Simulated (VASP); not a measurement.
# SiC (Cmmm) in VASP: further runs

One crystal, SiC, is run at these levels: PBE; tasks: single point.

Program: VASP 6.6.1. These are calculated values, not measurements. Logs are shortened: lines on timing, memory, paths and dates and some standing lists are left out, and cuts for length are marked.

**1. The structure**

The structure is orthorhombic, space group Cmmm (No. 65). Conventional cell: a = 2.841 Å, b = 9.314 Å, c = 2.955 Å, α = 90.00°, β = 90.00°, γ = 90.00°. Around Si (site symmetry m2m) lie 2 Si at 1.75 Å and 2 C at 1.75 Å. C (site symmetry m2m) has 1 C at 1.75 Å and 2 Si at 1.75 Å as nearest neighbours.

The cell was built by a generator and needn't be a form met in nature.

**2. Single point, PBE**

Contents of INCAR:

```
PREC = Accurate ; ENCUT = 520
EDIFF = 1E-6 ; ISMEAR = 0
SIGMA = 0.1 ; LREAL = F
LASPH = T ; NELM = 100
ALGO = Normal ; ISIF = 2
LWAVE = F ; LCHARG = F
GGA = PE ; NBANDS = 16
```

Contents of KPOINTS:

```
regular mesh
0
Gamma
  6 6 6
```

Contents of POSCAR:

```
SiC
1.0
    1.4205987600     -4.6569863100      0.0000000000
    1.4205987600      4.6569863100      0.0000000000
    0.0000000000      0.0000000000      2.9552455700
Si C
2 2
Direct
    0.1949989000      0.8050011000      0.0000000000
    0.8050011000      0.1949989000      0.0000000000
    0.0940261200      0.9059738800      0.5000000000
    0.9059738800      0.0940261200      0.5000000000
```

Potentials or basis: VASP PAW PBE potentials, release 64 (Si, C).

Started as:

```
$ cat potpaw_PBE.64/Si/POTCAR potpaw_PBE.64/C/POTCAR > POTCAR
$ mpirun -np 1 vasp_std > vasp.out
```

OUTCAR:

```text
PREC = Accurate
   ENCUT = 520
   EDIFF = 1E-6
   ISMEAR = 0
   LREAL = F
   LASPH = T
   NELM = 100
   ISIF = 2
   GGA = PE

 ion  position               nearest neighbor table
   1  0.195  0.805  0.000-   2 1.75   2 1.75   3 1.75   3 1.75
   2  0.805  0.195  0.000-   1 1.75   1 1.75   4 1.75   4 1.75
   3  0.094  0.906  0.500-   4 1.75   1 1.75   1 1.75
   4  0.906  0.094  0.500-   3 1.75   2 1.75   2 1.75

  LATTYP: Found a base centered orthorhombic cell.
 ALAT       =     2.8411975200
 B/A-ratio  =     3.2781855378
 C/A-ratio  =     1.0401408382

  Lattice vectors:

 A1 = (   1.4205987600,  -4.6569863100,   0.0000000000)
 A2 = (   1.4205987600,   4.6569863100,   0.0000000000)
 A3 = (   0.0000000000,   0.0000000000,   2.9552455700)

Analysis of symmetry for initial positions (statically):
=====================================================================
 Subroutine PRICEL returns:
 Original cell was already a primitive cell.

 Routine SETGRP: Setting up the symmetry group for a
 base centered orthorhombic supercell.

 Subroutine GETGRP returns: Found  8 space group operations
 (whereof  8 operations were pure point group operations)
 out of a pool of  8 trial point group operations.

The static configuration has the point symmetry D_2h.

Analysis of symmetry for dynamics (positions and initial velocities):
=====================================================================
 Subroutine PRICEL returns:
 Original cell was already a primitive cell.

 Routine SETGRP: Setting up the symmetry group for a
 base centered orthorhombic supercell.

 Subroutine GETGRP returns: Found  8 space group operations
 (whereof  8 operations were pure point group operations)
 out of a pool of  8 trial point group operations.

The dynamic configuration has the point symmetry D_2h.

 Subroutine INISYM returns: Found  8 space group operations
 (whereof  8 operations are pure point group operations),
 and found     1 'primitive' translations

----------------------------------------------------------------------------------------

                                     Primitive cell

  volume of cell :      39.1021

  direct lattice vectors                    reciprocal lattice vectors
     1.420598760 -4.656986310  0.000000000     0.351964266 -0.107365572  0.000000000
     1.420598760  4.656986310  0.000000000     0.351964266  0.107365572  0.000000000
     0.000000000  0.000000000  2.955245570     0.000000000  0.000000000  0.338381355

  length of vectors
     4.868841990  4.868841990  2.955245570     0.367975829  0.367975829  0.338381355

  position of ions in fractional coordinates (direct lattice)
     0.194998900  0.805001100  0.000000000
     0.805001100  0.194998900  0.000000000
     0.094026120  0.905973880  0.500000000
     0.905973880  0.094026120  0.500000000

  ion indices of the primitive-cell ions
   primitive index   ion index
                 1           1
                 2           2
                 3           3
                 4           4

----------------------------------------------------------------------------------------

 KPOINTS: regular mesh

Automatic generation of k-mesh.
 Grid dimensions read from file:
 generate k-points for:    6    6    6

 Generating k-lattice:

  Cartesian coordinates                     Fractional coordinates (reciprocal lattice)
     0.058660711 -0.017894262  0.000000000     0.166666667  0.000000000  0.000000000
     0.058660711  0.017894262  0.000000000     0.000000000  0.166666667  0.000000000
     0.000000000  0.000000000  0.056396892     0.000000000  0.000000000  0.166666667

  Length of vectors
     0.061329305  0.061329305  0.056396892

  Shift w.r.t. Gamma in fractional coordinates (k-lattice)
     0.000000000  0.000000000  0.000000000

 Subroutine IBZKPT returns following result:
 ===========================================

 Found     52 irreducible k-points:

 Following reciprocal coordinates:
            Coordinates               Weight
  0.000000  0.000000  0.000000      1.000000
  0.166667  0.000000  0.000000      4.000000
  0.333333  0.000000  0.000000      4.000000
  0.500000  0.000000  0.000000      2.000000
  0.166667  0.166667  0.000000      2.000000
  0.333333  0.166667  0.000000      4.000000
[... 16 lines left out ...]
  0.333333  0.333333  0.166667      4.000000
  0.500000  0.333333  0.166667      8.000000
 [... further k-points ...]
   k-points           NKPTS =     52   k-points in BZ     NKDIM =     52   number of bands    NBANDS=     16
   number of dos      NEDOS =    301   number of ions     NIONS =      4
   total plane-waves  NPLWV =  31104
   dimension x,y,z NGX =    36 NGY =   36 NGZ =   24
   dimension x,y,z NGXF=    72 NGYF=   72 NGZF=   48
   ions per type =               2   2
   NGX,Y,Z   is equivalent  to a cutoff of  12.29, 12.29, 13.50 a.u.
   NGXF,Y,Z  is equivalent  to a cutoff of  24.58, 24.58, 27.00 a.u.
 SYSTEM =  unknown system
   PREC   = accura    normal or accurate (medium, high low for compatibility)
   ISTART =      0    job   : 0-new  1-cont  2-samecut
   ICHARG =      2    charge: 1-file 2-atom 10-const
   ISPIN  =      1    spin polarized calculation?
   LNONCOLLINEAR =      F non collinear calculations
   LSORBIT =      F    spin-orbit coupling
   LASPH  =      T    aspherical Exc in radial PAW
   ENCUT  =  520.0 eV  38.22 Ry    6.18 a.u.   9.05  9.05  5.49*2*pi/ulx,y,z
   NELM   =    100;   NELMIN=  2; NELMDL= -5     # of ELM steps
   EDIFF  = 0.1E-05   stopping-criterion for ELM
   LREAL  =      F    real-space projection
   EDIFFG = 0.1E-04   stopping-criterion for IOM
   NSW    =      0    number of steps for IOM
   IBRION =     -1    ionic relax: 0-MD 1-quasi-New 2-CG
   NFREE  =      0    steps in history (QN), initial steepest desc. (CG)
   ISIF   =      2    stress and relaxation
   ISYM   =      2    0-nonsym 1-usesym 2-fastsym
   POTIM  = 0.5000    time-step for ionic-motion
   TEBEG  =    0.0;   TEEND  =   0.0 temperature during run
   PSTRESS=    0.0 pullay stress
   NELECT =      16.0000    total number of electrons
   NUPDOWN=      -1.0000    fix difference up-down
   EMIN   =  10.00;   EMAX   =-10.00  energy-range for DOS
   EFERMI =   0.00;   METHOD = LEGACY
   ISMEAR =     0;   SIGMA  =   0.10  broadening in eV -4-tet -1-fermi 0-gaus
   EFERMI_NEDOS =   21; number of points for ismear=-14 and -15
   IALGO  =     38    algorithm
   IMIX   =      4    mixing-type and parameters
     AMIX     =   0.40;   BMIX     =  1.00
     AMIX_MAG =   1.60;   BMIX_MAG =  1.00
  volume/ion in A,a.u.               =       9.78        65.97
  Fermi-wavevector in a.u.,A,eV,Ry     =   1.215388  2.296750 20.098081  1.477167
  Thomas-Fermi vector in A             =   2.350776
   LORBIT       =      0    0 simple, 1 ext, 2 COOP (PROOUT), +10 PAW based schemes
   GGA     = PE    functional components
   LHFCALC =     F    Hartree Fock is set to
   AEXX    =    0.0000 exact exchange contribution
   IVDW    =     0    specifies the selected vdW correction
   LEPSILON=     F    determine dielectric tensor
   LRPA    =     F    only Hartree local field effects (RPA)
 non-spin polarized calculation
 Gauss-broadening in eV      SIGMA  =   0.10
  energy-cutoff  :      520.00
  volume of cell :       39.10
 maximum number of plane-waves:      1071
   NGX = 19   NGY = 19   NGZ = 11

 number of electron      16.0000001 magnetization

 Free energy of the ion-electron system (eV)
  ---------------------------------------------------
  ext. energy  EPLUGINS =         0.00000000
  ---------------------------------------------------
  free energy    TOTEN  =       -17.45574044 eV

  energy without entropy =      -17.45219144  energy(sigma->0) =      -17.45396594

 E-fermi :   8.9998     XC(G=0): -11.4640

 val. band max:        8.8678709219   @ k =   0.3333   0.3333   0.3333
 cond. band min:       9.0107302164   @ k =   0.0000   0.0000   0.1667
 fundamental gap:      0.1428592946
 Fermi energy:         8.9997866125

 k-point     1 :       0.0000    0.0000    0.0000
  band No.  band energies     occupation
      1      -7.9352      2.00000
      2      -2.7377      2.00000
      3      -1.1971      2.00000
      4       4.7137      2.00000
      5       6.7884      2.00000
      6       7.3223      2.00000
[... 8 lines left out ...]
     15      18.9293      0.00000
     16      22.0673      0.00000

 k-point     2 :       0.1667    0.0000    0.0000
  band No.  band energies     occupation
      1      -7.4896      2.00000
      2      -2.8336      2.00000
      3      -0.5666      2.00000
      4       4.4786      2.00000
      5       4.9897      2.00000
      6       6.2763      2.00000
[... 8 lines left out ...]
     15      19.8291      0.00000
     16      20.3701      0.00000

 k-point     3 :       0.3333    0.0000    0.0000
  band No.  band energies     occupation
      1      -6.2300      2.00000
      2      -2.9753      2.00000
      3       0.2559      2.00000
      4       1.6797      2.00000
      5       4.9858      2.00000
      6       5.6709      2.00000
[... 8 lines left out ...]
     15      19.6627      0.00000
     16      21.1399      0.00000

 k-point     4 :       0.5000    0.0000    0.0000
  band No.  band energies     occupation
      1      -4.9009      2.00000
      2      -3.6633      2.00000
      3      -0.1701      2.00000
      4       1.2524      2.00000
      5       5.0044      2.00000
      6       6.1410      2.00000
[... 8 lines left out ...]
     15      19.1406      0.00000
     16      19.5957      0.00000

 k-point     5 :       0.1667    0.1667    0.0000
  band No.  band energies     occupation
      1      -6.3622      2.00000
      2      -2.2703      2.00000
      3      -0.5081      2.00000
      4       1.8197      2.00000
      5       4.5554      2.00000
      6       5.5673      2.00000
[... 8 lines left out ...]
     15      19.3005      0.00000
     16      21.9128      0.00000

 k-point     6 :       0.3333    0.1667    0.0000
  band No.  band energies     occupation
      1      -4.9076      2.00000
      2      -3.6396      2.00000
      3      -0.3633      2.00000
      4       1.6663      2.00000
      5       4.2937      2.00000
      6       6.1408      2.00000
[... 8 lines left out ...]
     15      18.3849      0.00000
     16      20.5163      0.00000
[... 267 lines left out ...]
 k-point    21 :      -0.3333    0.1667    0.1667
  band No.  band energies     occupation
      1      -6.8342      2.00000
      2      -3.7175      2.00000
      3       0.9668      2.00000
      4       3.3512      2.00000
      5       4.5515      2.00000
      6       5.1743      2.00000
[... 8 lines left out ...]
     15      20.1489      0.00000
     16      20.7758      0.00000

 k-point    22 :      -0.1667    0.1667    0.1667
  band No.  band energies     occupation
      1      -7.3982      2.00000
      2      -3.3831      2.00000
      3       0.0239      2.00000
      4       2.8081      2.00000
      5       5.3716      2.00000
      6       7.2615      2.00000
[... 8 lines left out ...]
     15      20.0449      0.00000
     16      21.3271      0.00000

 k-point    23 :       0.3333    0.3333    0.1667
  band No.  band energies     occupation
      1      -5.1053      2.00000
      2      -4.2410      2.00000
      3       1.2319      2.00000
      4       2.6069      2.00000
      5       4.4119      2.00000
      6       5.0397      2.00000
[... 8 lines left out ...]
     15      19.4564      0.00000
     16      21.0330      0.00000

 k-point    24 :       0.5000    0.3333    0.1667
  band No.  band energies     occupation
      1      -6.4565      2.00000
      2      -4.6309      2.00000
      3       2.1151      2.00000
      4       3.9614      2.00000
      5       4.2204      2.00000
      6       4.8540      2.00000
[... 8 lines left out ...]
     15      20.5607      0.00000
     16      21.0305      0.00000

 [... further k-points ...]

------------------------ aborting loop because EDIFF is reached ----------------------------------------

  FORCE on cell =-STRESS in cart. coord.  units (eV):
  Direction    XX          YY          ZZ          XY          YZ          ZX
  --------------------------------------------------------------------------------------
  -------------------------------------------------------------------------------------
  Total       45.1903976     19.0115177     15.9425768      0.0000000      0.0000000      0.0000000
  in kB     1851.6409702    778.9819725    653.2345359      0.0000000      0.0000000      0.0000000
  external PRESSURE =    1094.6191595 kB  Pullay stress =       0.0000000 kB

 VOLUME and BASIS-vectors are now :
 -----------------------------------------------------------------------------
  energy-cutoff  :      520.00
  volume of cell :       39.10
      direct lattice vectors                 reciprocal lattice vectors
     1.420598760 -4.656986310  0.000000000     0.351964266 -0.107365572  0.000000000
     1.420598760  4.656986310  0.000000000     0.351964266  0.107365572  0.000000000
     0.000000000  0.000000000  2.955245570     0.000000000  0.000000000  0.338381355

 POSITION                                       TOTAL-FORCE (eV/Angst)
 -----------------------------------------------------------------------------------
      1.42060      2.84077      0.00000         0.000000     20.743260     -0.000000
      1.42060     -2.84077      0.00000         0.000000    -20.743260      0.000000
      1.42060      3.78123      1.47762         0.000000      6.763689      0.000000
      1.42060     -3.78123      1.47762         0.000000     -6.763689      0.000000
 -----------------------------------------------------------------------------------
    total drift:                                0.000000      0.000000      0.000000

  FREE ENERGIE OF THE ION-ELECTRON SYSTEM (eV)
  ---------------------------------------------------
  free  energy   TOTEN  =       -17.4557404359 eV

  energy  without entropy=      -17.4521914373  energy(sigma->0) =      -17.45396594
```

Wall time 18 s (1 thread of Intel Xeon 6975P-C (Granite Rapids), shared host); peak memory 0.18 GiB.

Results:

| Quantity | Value |
| --- | --- |
| Free energy | -17.4557 eV |
| Pressure | 109.5 GPa |
| Largest force | 20.743 eV/Å |
| Band gap on the k mesh | none (metal or under the smearing width) |

Forces in eV/Å, atoms in the order of the input:
```
Si    0.000  20.743   0.000
Si    0.000 -20.743   0.000
C     0.000   6.764   0.000
C     0.000  -6.764   0.000
```

Stress tensor (GPa, compression positive):
```
185.16   0.00   0.00
  0.00  77.90   0.00
  0.00   0.00  65.32
```

Levels at points of the mesh, in eV from the Fermi level:
```tsv
k point	band 4	band 5	band 6	band 7	band 8	band 9	band 10	band 11	band 12	band 13
(0.00, 0.00, 0.00)	-4.29	-2.21	-1.68	-1.37	-0.21	0.91	3.98	4.14	5.14	5.75
(0.50, 0.00, 0.00)	-7.75	-4.00	-2.86	-2.28	-1.47	1.05	4.63	5.65	6.12	6.34
(0.50, 0.50, 0.00)	-4.93	-3.26	-3.07	-2.34	0.63	1.80	1.95	3.12	5.72	6.80
(0.00, 0.00, 0.50)	-7.29	-6.84	-4.69	0.74	0.82	1.75	3.41	5.06	6.35	9.06
(0.50, 0.00, 0.50)	-8.69	-5.62	-5.27	-4.28	-3.82	-1.61	2.50	4.55	5.63	6.71
(0.50, 0.50, 0.50)	-8.76	-3.95	-1.86	0.05	0.45	0.70	2.53	3.10	9.17	9.70
```

Caveat: the k mesh is coarse (spacing up to 0.39 Å⁻¹), so the values aren't converged; the pressure on the cell as given is tens of GPa; forces of over 1 eV/Å show positions far from the minimum, so gaps and moduli don't describe the material at rest.

**3. Single point, PBE**

This run uses another cell than the first one, of 14.80 Å³/atom, 1.514 times its volume.

INCAR, as its differences from that of step 2:

```diff
@@ -4,3 +4,3 @@
 LASPH = T ; NELM = 100
-ALGO = Normal ; ISIF = 2
+ALGO = Fast ; ISIF = 2
 LWAVE = F ; LCHARG = F
```

Contents of KPOINTS:

```
regular mesh
0
Gamma
  14 14 14
```

Contents of POSCAR:

```
SiC
1.0
    1.9347040331     -4.8392272761      0.0000000000
    1.9347040331      4.8392272761      0.0000000000
    0.0000000000      0.0000000000      3.1612330752
Si C
2 2
Direct
    0.1773756921      0.8226243079      0.0000000000
    0.8226243079      0.1773756921      0.0000000000
    0.0708504778      0.9291495222      0.5000000000
    0.9291495222      0.0708504778      0.5000000000
```

Potentials or basis: VASP PAW PBE potentials, release 64 (Si, C).

Started as:

```
$ cat potpaw_PBE.64/Si/POTCAR potpaw_PBE.64/C/POTCAR > POTCAR
$ mpirun -np 1 vasp_std > vasp.out
```

It took 2.5 min on 1 thread of Intel Xeon 6975P-C (Granite Rapids), shared host; peak memory 0.46 GiB.

It converged, with:

```
Free energy            : -28.0067 eV
Pressure               : 0.0 GPa
Largest force          : 0.061 eV/Å
Band gap on the k mesh : none (metal or under the smearing width)
```

Forces on the atoms (eV/Å):
```
Si   0.000 -0.011  0.000
Si   0.000  0.011  0.000
C    0.000 -0.061  0.000
C    0.000  0.061  0.000
```

Stress tensor (GPa, compression positive):
```
-0.14  0.00  0.00
 0.00  0.15  0.00
 0.00  0.00  0.01
```

Levels at points of the mesh, in eV from the Fermi level:
```csv
k point,band 6,band 7,band 8,band 9,band 10,band 11
"(0.00, 0.00, 0.00)",-2.86,-2.44,-0.55,0.96,2.24,4.48
"(0.50, 0.00, 0.00)",-3.89,-2.73,-0.85,1.63,3.16,4.93
"(0.50, 0.50, 0.00)",-4.34,-1.39,0.17,0.26,0.73,3.93
"(0.00, 0.00, 0.50)",-4.97,-2.70,-0.87,1.42,3.07,3.09
"(0.50, 0.00, 0.50)",-4.43,-3.81,-2.59,0.32,2.69,3.66
"(0.50, 0.50, 0.50)",-2.94,-1.27,-1.05,1.43,2.53,2.70
```
